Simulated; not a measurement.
Level of theory: DFT PBE, scalar-relativistic, plane waves, PAW. Settings: cutoff 420 eV, Γ-centred meshes spaced at most about 0.3 Å⁻¹, and about 0.25 Å⁻¹ or finer for metals (2π included), Gaussian smearing. No spin polarisation in the final relaxations.

These are static total energies at zero pressure. All come from trial cells, and lower structures may exist.

Question: Which of these relaxed structures of P is the lowest in energy?
A.

Space group P4/mbm (No. 127). a = 6.193 Å, b = 6.193 Å, c = 2.450 Å, α = 90.00°, β = 90.00°, γ = 90.00°
```tsv
atom	site	symmetry	x	y	z
P	2a	4/m..	0.5000	0.5000	0.0000
P	4g	m.2m	0.8704	0.6296	0.0000
```

B.

Space group P6_3/mmc (No. 194). a = 5.291 Å, b = 5.291 Å, c = 7.188 Å, α = 90.00°, β = 90.00°, γ = 120.00°
```csv
atom,site,symmetry,x,y,z
P,2a,-3m.,0.0000,0.0000,0.0000
P,6h,mm2,0.3870,0.1935,0.2500
```

C.

Space group Fm-3m (No. 225). a = 9.749 Å, b = 9.749 Å, c = 9.749 Å, α = 90.00°, β = 90.00°, γ = 90.00°
```csv
atom,site,symmetry,x,y,z
P,8c,-43m,0.2500,0.2500,0.7500
P,24e,4m.m,0.5000,0.0000,0.7447
P,24d,m.mm,0.7500,0.0000,0.7500
P,4a,m-3m,0.0000,0.0000,0.0000
```

D.

Space group Im-3m (No. 229). a = 9.976 Å, b = 9.976 Å, c = 9.976 Å, α = 90.00°, β = 90.00°, γ = 90.00°
```tsv
atom	site	symmetry	x	y	z
P	16f	.3m	0.8847	0.1153	0.1153
```

Answer: C. It has space group Fm-3m (No. 225); the next, A, with space group P4/mbm (No. 127), lies 13 meV/atom higher. Counting all near atoms (those within 1.25 times the shortest such distance or 1.15 times the sum of covalent radii; a slash parts the counts of unlike sites), the lowest and the next both have P 5/6.

For metals, differences of a few meV/atom aren't resolved. Weakly bound directions are ill-defined at this level, which has no dispersion term (Im-3m), and this can change margins and order among such cells. Cells relaxed within their symmetry can be saddle points. The part of the Crystallography Open Database at hand lists P in space groups No. 2, 13, 64, 123; no cell shown has one of them. Some types were kept out of the candidates beforehand, so the set may lack a known form.

Run times: 4 of the runs behind this (PBE cell relaxation; inputs of 6 to 15 atoms) needed 17 s to 2.6 min of wall time each, on one thread of various AMD EPYC and Intel Xeon processors. Launch command of the longest: `dft run input.yaml --threads 1 --pin off --max-ram 2560MiB --backend cpu --events-out ev --progress --plain --runs-dir out`. The hosts were shared, and the program was a development build.
